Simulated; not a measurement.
**LuSe with crystal.symmetry changed**

Computed with a plane-wave PAW code (scalar-relativistic, PAW set soft_2): r2SCAN, no spin polarisation, 500 eV cutoff, k-mesh 10×10×10. These are the settings of the reference run.

Cell:

```
CELL_PARAMETERS angstrom
0.00000 2.80307 2.80307
2.80307 0.00000 2.80307
2.80307 2.80307 0.00000
ATOMIC_POSITIONS crystal
Lu 0.50000 0.50000 0.50000
Se 0.00000 0.00000 0.00000
```

The reference run of this cell is solved again as a single point with these keys changed:

| key | reference run | changed run |
| --- | --- | --- |
| crystal.symmetry | not typed | {detect: false} |

Task: How does the changed run end?

Result: 

```
                                    quantity  reference run  changed run
energy, changed less reference (meV an atom)              0          0.0
                              pressure (GPa)            0.0          0.0
                        largest force (eV/Å)           0.00         0.00
                        gap on the mesh (eV)           0.00         0.00
```

The results hardly move, so this setting matters little here, or the typed value is the one that the program takes anyway. It took 9 iterations from the trained starting density.

Caveats: a single point, atoms not relaxed again.

Cost: of two timed runs behind this (inputs of 2 atoms), the shorter took 5.6 s of wall time and the longer 15 s, on 8 threads of Intel Xeon Platinum 8488C (Sapphire Rapids). Of these: r2SCAN cell relaxation, 5.6 s. The hosts were shared, so the times are rough. The program was a development build.
